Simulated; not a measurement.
input.yaml

```yaml
crystal:
  lattice:
    - [0.0, 2.5668812086, 2.5668812086]
    - [2.5668812086, 0.0, 2.5668812086]
    - [2.5668812086, 2.5668812086, 0.0]
  atoms:
    - { symbol: Fe, position: [0.125, 0.125, 0.125] }
    - { symbol: Fe, position: [0.875, 0.875, 0.875] }
hamiltonian:
  xc: blyp
  pseudopotentials:
    kind: paw
    paw:
      Fe: "pseudopotentials/Fe.paw"
basis:
  ecutwfc: 420
  fft_grid_basis: typed
kpoints:
  mp_grid: { grid: [12, 12, 12], shift: [0, 0, 0] }
magnetization:
  spin_polarized: false
scf:
  occupations: { method: fermi_dirac, width: 0.1 }
  lower_state_search: "off"
output:
  stress: true
  write_density: true
  write_potential: true
  elf: true
  volumetric_format: npy
```

Terminal output

```
Engine: dft, x86_64-unknown-linux-gnu
Pseudopotentials: kind: paw
Pseudopotential: Fe, paw, valence charge 16, recommended cutoff 420 eV (normal) 
Functional definition: BLYP
  parameter beta = 0.0042
  parameter a = 0.04918
  parameter b = 0.132
  parameter c = 0.2533
  parameter d = 0.349
  exchange = b88_x(beta = beta)
  correlation = lyp_c(a = a, b = b, c = c, d = d)
Crystal: 2 atoms, lattice volume = 33.826 Å³
Basis set: ecut = 420 eV, 645 PW (Γ), exchange–correlation on 50×50×50 points (8 copies of the dense FFT grid, shifted against one another)
Bands: 20, of which v1, the nominal top of the filled ones, is band 16 counted from 1 (15 counted from 0)
Symmetry: 48 space group operations
Space group: Fd-3m (ITA 227), of the structure as read, at distance tolerance 3.2e-5 Å
k-points: 72 of 1728
Non-local potential: Fe, projectors of the file, l = 0: 3, l = 1: 2, l = 2: 3, l = 3: 1
PAW form: soft (Blöchl's): semilocal exchange-correlation on the pseudo side does not see the compensation charge
PAW frozen core: Fe, regenerated for the run's functional, and the local potential with it (the file was generated under x = pbe(κ = 0.804, μ = 0.2195149727645171), c = pbe(β = 0.06672455060314922))
PAW one-centre angular grid: Fe, 590 points (default); XC on 64 Gauss nodes
Initial density: superposition of atomic densities (neutral atoms: chi_scale 0, normalization atom), corrected by the library's trained network
Initial wavefunctions: pseudopotential atomic-orbital guess
Functional: x = b88, c = lyp
SCF iter   1: F=—  HF=-8974.405391 eV  |F-HF|=—  |Δ(HF+E_count)|=         —  Δρ=3.18e-2  dr2=2.88e-1  ethr=1.77e-3  ⟨swp⟩=4.2  Hψ=5504  notcnv=0
SCF iter   2: F=—  HF=-8974.363463 eV  |F-HF|=—  |Δ(HF+E_count)|=   4.19e-2  Δρ=9.97e-3  dr2=4.25e-2  ethr=8.99e-4  ⟨swp⟩=2.0  Hψ=2158  notcnv=0
SCF iter   3: F=—  HF=-8974.355783 eV  |F-HF|=—  |Δ(HF+E_count)|=   7.68e-3  Δρ=4.22e-3  dr2=1.05e-2  ethr=1.33e-4  ⟨swp⟩=1.1  Hψ=1444  notcnv=0
SCF iter   4: F=—  HF=-8974.354065 eV  |F-HF|=—  |Δ(HF+E_count)|=   1.72e-3  Δρ=1.69e-3  dr2=7.40e-4  ethr=3.29e-5  ⟨swp⟩=2.0  Hψ=1983  notcnv=0
SCF iter   5: F=—  HF=-8974.354226 eV  |F-HF|=—  |Δ(HF+E_count)|=   1.61e-4  Δρ=4.09e-4  dr2=5.65e-5  ethr=2.31e-6  ⟨swp⟩=2.7  Hψ=1998  notcnv=0
SCF iter   6: F=—  HF=-8974.354263 eV  |F-HF|=—  |Δ(HF+E_count)|=   3.69e-5  Δρ=8.38e-5  dr2=1.25e-6  ethr=1.77e-7  ⟨swp⟩=2.0  Hψ=2002  notcnv=0
SCF iter   7: F=—  HF=-8974.354267 eV  |F-HF|=—  |Δ(HF+E_count)|=   3.91e-6  Δρ=2.72e-5  dr2=1.84e-7  ethr=3.92e-9  ⟨swp⟩=2.0  Hψ=2047  notcnv=0
SCF iter   8: F=-8974.354267 eV  HF=-8974.354267 eV  |F-HF|=1.44e-8  |Δ(HF+E_count)|=   1.92e-7  Δρ=4.06e-6  dr2=3.00e-9  ethr=3.13e-10  ⟨swp⟩=8.6  Hψ=9303  notcnv=0
SCF 1 converged in 8 iterations: F = -8974.354267 eV  dr2 = 3.00e-9
SCF converged after 8 iterations
Free energy (F): -8974.354267 eV
Harris-Foulkes:  -8974.354267 eV  (|F-HF|=1.44e-8)
Internal energy: -8974.254377 eV  (E = F + TS)
E sigma→0 (E₀):  -8974.304322 eV
Entropy (-TS):   -0.099890 eV (-49.945 meV/atom)
Fermi energy:    11.387683 eV
--- Per-component energies (eV) ---
  E_band       = -644.278518
  E_kinetic    = 706.091077
  E_local      = -5632.781912  (includes V_loc(G=0)·N_el)
  E_nonlocal   = 431.017899
  E_hartree    = 2373.079802
  E_xc         = -230.569619
  E_vxc        = -295.750756  (∫ρ·V_xc dr)
  E_paw        = -2753.111460  (= ΣΔE_a)
  E_vpaw       = -599.015663  (= ΣTr[D̂ρ^β])
  E_aug_tail   = 0.001962  (compensation charges beyond the density's cutoff)
  E_ewald      = -3868.002023
  E_core_change = 0.019898  (= ΣΔE_core)
  E_smearing   = -0.099890  (= −TS)
  E_closure    = 0.000000  (closes the sum)
  Σ components = -8974.354267   (vs F -8974.354267, Δ=0.00e0)
--- Stress (GPa, compression-positive) ---
      -12.057676       0.000000       0.000000
        0.000000     -12.057676       0.000000
       -0.000000       0.000000     -12.057676
  P = ⅓ Tr σ = -12.0577 GPa (-120.577 kbar)
--- Band table (eV; the first three rows and the last of 72) ---
  k-point 0: bands = ["-75.3144", "-75.0883", "-41.5699", "-41.5699", "-41.5699", "-41.1852", "-41.1852", "-41.1852", "5.4818", "9.1490", "9.1490", "9.3260", "9.3260", "9.3260", "11.0458", "11.0458", "11.0458", "12.3571", "12.3571", "24.1479"]
  k-point 1: bands = ["-75.3115", "-75.0911", "-41.5729", "-41.5729", "-41.5692", "-41.1865", "-41.1822", "-41.1822", "5.6083", "9.0754", "9.0754", "9.3319", "9.4307", "9.4307", "10.9874", "11.0381", "11.0381", "12.3567", "12.3567", "21.9676"]
  k-point 2: bands = ["-75.3031", "-75.0993", "-41.5809", "-41.5809", "-41.5673", "-41.1900", "-41.1743", "-41.1743", "5.9792", "9.0027", "9.0027", "9.3555", "9.5743", "9.5743", "10.8234", "11.0377", "11.0377", "12.3504", "12.3504", "19.6250"]
  k-point 71: bands = ["-75.2006", "-75.2006", "-41.6530", "-41.6530", "-41.3809", "-41.3809", "-41.1051", "-41.1051", "8.5557", "8.5557", "9.5863", "9.5863", "10.1625", "10.1625", "10.4965", "10.4965", "12.5408", "12.5408", "14.0769", "14.0769"]
```

The BLYP equation of state behind this (2 atoms in its input) took 2.5 s on 2 threads of Intel Xeon Platinum 8259CL (Skylake/Cascade Lake). The host was shared, so the time is rough. The program was a development build.
